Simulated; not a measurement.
**AlIn2Sb3: the band gap up the ladder of functionals**

One table from this session's results is given with a row withheld; the runs are named, their logs left out.

Program: an electronic-structure code. PAW datasets, plane waves. All values are calculated for a non-magnetic cell, which may be hypothetical.

### The system as given

The cell was relaxed beforehand with r2SCAN.

Space group Imm2 (No. 44), orthorhombic; conventional cell a = 4.544 Å, b = 13.619 Å, c = 6.423 Å, 33.12 Å³ an atom. Around Al lie 4 Sb at 2.67–2.71 Å; around Sb lie 2 Al at 2.71 Å and 2 In at 2.84 Å; around In lie 4 Sb at 2.82–2.84 Å; around Sb lie 1 Al at 2.67 Å and 3 In at 2.82–2.84 Å.

The structure in full:

```
Al Sb In
1.0
    -2.27194    6.80934    3.21169
     2.27194   -6.80934    3.21169
     2.27194    6.80934   -3.21169
Al Sb In
1 3 2
Cartesian
  0.0000 0.0000 -0.0015
  0.0000 6.8093 1.7409
  0.0000 2.1831 1.5374
  2.2719 4.6263 -1.6743
  0.0000 9.0524 0.0017
  0.0000 4.5663 0.0017
```

The first run:

The input, input.yaml:

```yaml
crystal:
  lattice:
    - [-2.2719361943, 6.809343574, 3.2116882655]
    - [2.2719361943, -6.809343574, 3.2116882655]
    - [2.2719361943, 6.809343574, -3.2116882655]
  atoms:
    - { symbol: Al, position: [-0.0002346846, -0.0002346846, 0.0] }
    - { symbol: Sb, position: [0.7710331003, 0.2710331003, 0.5] }
    - { symbol: In, position: [0.6649578966, 0.000257016, 0.6647008806] }
    - { symbol: Sb, position: [0.3996442432, 0.2393437762, 0.1603004671] }
    - { symbol: In, position: [0.3355561354, 0.000257016, 0.3352991194] }
    - { symbol: Sb, position: [0.0790433091, 0.2393437762, 0.8396995329] }
kpoints:
  mp_grid: { grid: [8, 8, 8] }
  band_path:
    path:
      - [[0.0, 0.0, 0.0], [0.5, -0.5, 0.5], [0.2778305490411, -0.2778305490411, 0.7221694509589]]
      - [[-0.2778305490411, 0.2778305490411, 0.2778305490411], [0.0, 0.0, 0.0], [0.3056155560039, 0.3056155560039, -0.3056155560039]]
      - [[0.6943844439961, -0.3056155560039, 0.3056155560039], [0.5, -0.5, 0.5]]
      - [[0.0, 0.0, 0.0], [3.807903093563e-17, 0.5, -3.807903093563e-17], [0.25, 0.25, 0.25], [0.5, -2.563532704786e-17, 2.563532704786e-17], [0.0, 0.0, 0.0], [5.874025309216e-17, -3.098467747653e-17, 0.5], [0.25, 0.25, 0.25]]
    npoints: 10
hamiltonian:
  xc: pbe
scf:
  occupations: { method: fermi_dirac, width: 0.02 }
  n_extra_bands: 5
output:
  forces: true
  stress: true
  eigenvalues: true
```

Run with:

```console
$ dft run input.yaml --threads 4 --pin off --max-ram 6451MiB --backend cpu --events-out ev --progress --plain --runs-dir out
```

Steps of the session up to this table: PBE band path; r2SCAN at the same geometry; HSE06; Single point with PBE+SOC; PBE0.

One table of the session follows, with a row left open; its other results are not shown here.

| level | gap (eV) |
| --- | --- |
| PBE | 0.17 |
| r2SCAN | 0.63 |
| HSE06 | ? |
| PBE+SOC | 0.03 |
| PBE0 | 1.45 |

**Question.** Estimate the row for HSE06.

As computed: gap (eV): 0.87. In the column «gap (eV)» it lies between r2SCAN (0.63) and PBE0 (1.45).

Meshes: PBE 8×8×8, r2SCAN 8×8×8, HSE06 4×4×4, PBE+SOC 8×8×8, PBE0 4×4×4

What this shows: PBE+SOC gives the least gap, 0.03 eV, and PBE0 the largest, 1.45 eV. Against HSE06, PBE is short by 0.70 eV, at 20 % of it, and r2SCAN 72 %. PBE0 lies 0.58 eV above HSE06, which differs from it by screening the long-range exchange.

To keep in mind: Warnings in the runs' records: stress scf threshold loose, stress exchange threshold loose.

Timing: 5 timed runs behind this (inputs of 6 atoms) took 31 s to 5 min of wall time each (median 3.5 min), on 4 threads of Arm Neoverse V1. Of these: PBE band structure, 31 s; r2SCAN single point, 49 s; HSE06 single point, 4.9 min; PBE0 single point, 5 min. Each time covers all that its run computed. The hosts were shared with other jobs. The program was a development build.
